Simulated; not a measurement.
input.yaml

```yaml
crystal:
  lattice:
    - [0.0, 1.7596893266, 1.7596893266]
    - [1.7596893266, 0.0, 1.7596893266]
    - [1.7596893266, 1.7596893266, 0.0]
  atoms:
    - { symbol: Ni, position: [0.0, 0.0, 0.0], spin: 0.672 }
hamiltonian:
  xc: pbe
  pseudopotentials:
    kind: paw
    paw:
      Ni: "pseudopotentials/Ni.paw"
basis:
  ecutwfc: 420
  fft_grid_basis: typed
kpoints:
  mp_grid: { grid: [15, 15, 15], shift: [0, 0, 0] }
magnetization:
  spin_polarized: true
scf:
  occupations: { method: methfessel_paxton, width: 0.01 }
  lower_state_search: "off"
output:
  stress: true
```

and its output:

```
Engine: dft, x86_64-unknown-linux-gnu
Pseudopotentials: kind: paw
Pseudopotential: Ni, paw, valence charge 18, recommended cutoff 420 eV (normal) 
Functional definition: PBE
  parameter kappa = 0.804
  parameter beta = 0.06672455060314922
  exchange = pbe_x(kappa = kappa, mu = beta*pi^2/3)
  correlation = pbe_c(beta = beta)
Crystal: 1 atoms, lattice volume = 10.898 Å³
Basis set: ecut = 420 eV, 181 PW (Γ)
Bands: 14, of which v1, the nominal top of the filled ones, is band 9 counted from 1 (8 counted from 0)
Symmetry: 48 space group operations
Space group: Fm-3m (ITA 225), of the structure as read, at distance tolerance 2.2e-5 Å
Magnetic group: BNS 225.116 (UNI 1618), of the structure as read, at distance tolerance 2.2e-5 Å
k-points: 120 of 3375
Non-local potential: Ni, projectors of the file, l = 0: 3, l = 1: 2, l = 2: 3, l = 3: 1
PAW form: soft (Blöchl's): semilocal exchange-correlation on the pseudo side does not see the compensation charge
PAW one-centre angular grid: Ni, 590 points (default); XC on 64 Gauss nodes
Initial density: superposition of atomic densities (chi_scale 0.1, normalization cell)
Starting moments: Σ|m| = 0.672 μB on 1 of 1 site
Initial wavefunctions: pseudopotential atomic-orbital guess
Functional: x = pbe(κ = 0.804, μ = 0.2195149727645171), c = pbe(β = 0.06672455060314922)
iter 1 solved again at ethr=2.94e-4 eV; its pass at ethr=3.10e-3 eV (dr2=5.29e-2 eV) is discarded
SCF iter   1: F=—  HF=-5839.704030 eV  |F-HF|=—  |Δ(HF+E_count)|=         —  Δρ=2.72e-2 (↑2.72e-2 ↓1.51e-2)  dr2=5.19e-2  dr2_m=1.73e-2  M=0.614 μB ∫|m|=0.643 μB  β_m=1.00  ethr=2.94e-4  ⟨swp⟩=1.0  Hψ=22100  notcnv=0
SCF iter   2: F=—  HF=-5839.707067 eV  |F-HF|=—  |Δ(HF+E_count)|=   3.04e-3  S|Δr|=    0.00e0  Δρ=1.08e-2 (↑9.11e-3 ↓1.08e-2)  dr2=2.90e-3  dr2_m=4.97e-3  M=0.628 μB ∫|m|=0.692 μB  β_m=1.00  ethr=2.88e-4  ⟨swp⟩=2.7  Hψ=5842  notcnv=0
SCF iter   3: F=—  HF=-5839.707931 eV  |F-HF|=—  |Δ(HF+E_count)|=   8.64e-4  S|Δr|=    0.00e0  Δρ=8.11e-3 (↑8.11e-3 ↓6.45e-3)  dr2=6.16e-3  dr2_m=2.90e-4  M=0.628 μB ∫|m|=0.704 μB  β_m=1.00  ethr=1.61e-5  ⟨swp⟩=2.4  Hψ=6734  notcnv=0  defer=22
SCF iter   4: F=—  HF=-5839.713884 eV  |F-HF|=—  |Δ(HF+E_count)|=   5.95e-3  S|Δr|=    0.00e0  Δρ=1.51e-3 (↑1.51e-3 ↓2.15e-4)  dr2=1.55e-4  dr2_m=5.24e-5  M=0.627 μB ∫|m|=0.709 μB  β_m=0.30  ethr=1.61e-5  ⟨swp⟩=2.9  Hψ=7289  notcnv=0  defer=22
Mixer restart at iter 4: flushing history
spin-set hold released at iteration 4 (site moments contracting): the magnetisation degrees of freedom join the quasi-Newton model from the next iteration; the mixer history was flushed
SCF iter   5: F=—  HF=-5839.717529 eV  |F-HF|=—  |Δ(HF+E_count)|=   3.65e-3  S|Δr|=    0.00e0  Δρ=1.61e-3 (↑1.42e-3 ↓1.61e-3)  dr2=7.97e-6  dr2_m=2.24e-4  M=0.632 μB ∫|m|=0.716 μB  β_m=0.65  ethr=8.61e-7  ⟨swp⟩=2.0  Hψ=5624  notcnv=0  defer=22
SCF iter   6: F=—  HF=-5839.722662 eV  |F-HF|=—  |Δ(HF+E_count)|=   5.13e-3  S|Δr|=    0.00e0  Δρ=6.14e-3 (↑6.14e-3 ↓1.33e-3)  dr2=2.91e-3  dr2_m=7.00e-4  M=0.651 μB ∫|m|=0.740 μB  β_m=0.59  ethr=4.43e-8  ⟨swp⟩=3.1  Hψ=8878  notcnv=0  defer=22
SCF iter   7: F=—  HF=-5839.722557 eV  |F-HF|=—  |Δ(HF+E_count)|=   1.05e-4  S|Δr|=    0.00e0  Δρ=6.63e-3 (↑1.76e-3 ↓6.63e-3)  dr2=1.68e-3  dr2_m=1.66e-3  M=0.670 μB ∫|m|=0.756 μB  β_m=0.60  ethr=4.43e-8  ⟨swp⟩=3.0  Hψ=9079  notcnv=0  defer=43
SCF iter   8: F=—  HF=-5839.722534 eV  |F-HF|=—  |Δ(HF+E_count)|=   2.30e-5  S|Δr|=    0.00e0  Δρ=1.67e-3 (↑1.37e-3 ↓1.67e-3)  dr2=5.07e-4  dr2_m=8.70e-6  M=0.670 μB ∫|m|=0.759 μB  β_m=0.68  ethr=4.43e-8  ⟨swp⟩=2.0  Hψ=6362  notcnv=0  defer=54
SCF iter   9: F=—  HF=-5839.722439 eV  |F-HF|=—  |Δ(HF+E_count)|=   9.54e-5  S|Δr|=    0.00e0  Δρ=3.64e-4 (↑3.64e-4 ↓3.09e-4)  dr2=1.39e-5  dr2_m=3.83e-6  M=0.670 μB ∫|m|=0.760 μB  β_m=0.84  ethr=4.43e-8  ⟨swp⟩=2.0  Hψ=6714  notcnv=0  defer=58
SCF iter  10: F=—  HF=-5839.722438 eV  |F-HF|=—  |Δ(HF+E_count)|=   3.99e-7  S|Δr|=    0.00e0  Δρ=3.08e-4 (↑2.42e-4 ↓3.08e-4)  dr2=3.83e-7  dr2_m=7.51e-6  M=0.670 μB ∫|m|=0.761 μB  β_m=0.89  ethr=4.43e-8  ⟨swp⟩=2.3  Hψ=4698  notcnv=0  defer=58
SCF iter  11: F=—  HF=-5839.722439 eV  |F-HF|=—  |Δ(HF+E_count)|=   9.81e-7  S|Δr|=    0.00e0  Δρ=4.78e-5 (↑3.10e-5 ↓4.78e-5)  dr2=2.02e-8  dr2_m=1.54e-7  M=0.670 μB ∫|m|=0.761 μB  β_m=0.87  ethr=5.56e-10  ⟨swp⟩=3.0  Hψ=11543  notcnv=0
SCF iter  12: F=-5839.722439 eV  HF=-5839.722439 eV  |F-HF|=1.21e-10  |Δ(HF+E_count)|=   1.99e-8  S|Δr|=    0.00e0  Δρ=3.75e-6 (↑2.52e-6 ↓3.75e-6)  dr2=1.01e-10  dr2_m=9.67e-10  M=0.670 μB ∫|m|=0.761 μB  ethr=1.12e-10  ⟨swp⟩=3.1  Hψ=8170  notcnv=0
SCF 1 converged in 12 iterations: F = -5839.722439 eV  dr2 = 1.01e-10
this state was not tested for a lower state beside it, because cold or Methfessel-Paxton smearing, or corrected tetrahedra, fill the levels in a way that the test cannot read (fill_not_monotonic; see scf.lower_state_search)
SCF converged after 12 iterations
Magnetization: 0.6702 μB (9.3351 up, 8.6649 down)
Absolute magnetization: 0.7614 μB (∫|ρ↑−ρ↓|, with the PAW one-centre terms)
Spin contamination: 0.0073 ħ² per cell (⟨S²⟩ above its minimum at these occupations)
Per-site moments (μB) at R_I (Å): [(0.70901716997824, 1.0265378108868708)]
Free energy (F): -5839.722439 eV
Harris-Foulkes:  -5839.722439 eV  (|F-HF|=1.21e-10)
Internal energy: -5839.722442 eV  (E = F + TS)
E sigma→0 (E₀):  -5839.722440 eV
Entropy (-TS):   0.000002 eV (0.002 meV/atom)
Fermi energy:    18.145945 eV
--- Per-component energies (eV) ---
  E_band       = -285.120982
  E_kinetic    = 282.006481
  E_local      = -3439.315734  (includes V_loc(G=0)·N_el)
  E_nonlocal   = 635.411277
  E_hartree    = 1435.463761
  E_xc         = -84.795621
  E_vxc        = -109.343289  (∫ρ·V_xc dr)
  E_paw        = -1629.518426  (= ΣΔE_a)
  E_vpaw       = -524.807097  (= ΣTr[D̂ρ^β])
  E_aug_tail   = 0.000589  (compensation charges beyond the density's cutoff)
  E_ewald      = -3038.974768
  E_smearing   = 0.000002  (= −TS)
  E_closure    = -0.000000  (closes the sum)
  Σ components = -5839.722439   (vs F -5839.722439, Δ=0.00e0)
--- Stress (GPa, compression-positive) ---
       -0.037612      -0.000000       0.000000
       -0.000000      -0.037612      -0.000000
        0.000000       0.000000      -0.037612
  P = ⅓ Tr σ = -0.0376 GPa (-0.376 kbar)
```

Command:

```sh
dft run input.yaml --threads 1 --pin off --max-ram 3584MiB --backend cpu --events-out ev --progress --plain --runs-dir out
```

On 1 thread of Intel(R) Xeon(R) Platinum 8259CL CPU @ 2.50GHz (Skylake/Cascade Lake) (shared host) this took about 4.9 s of wall time and 4.9 s of CPU time.
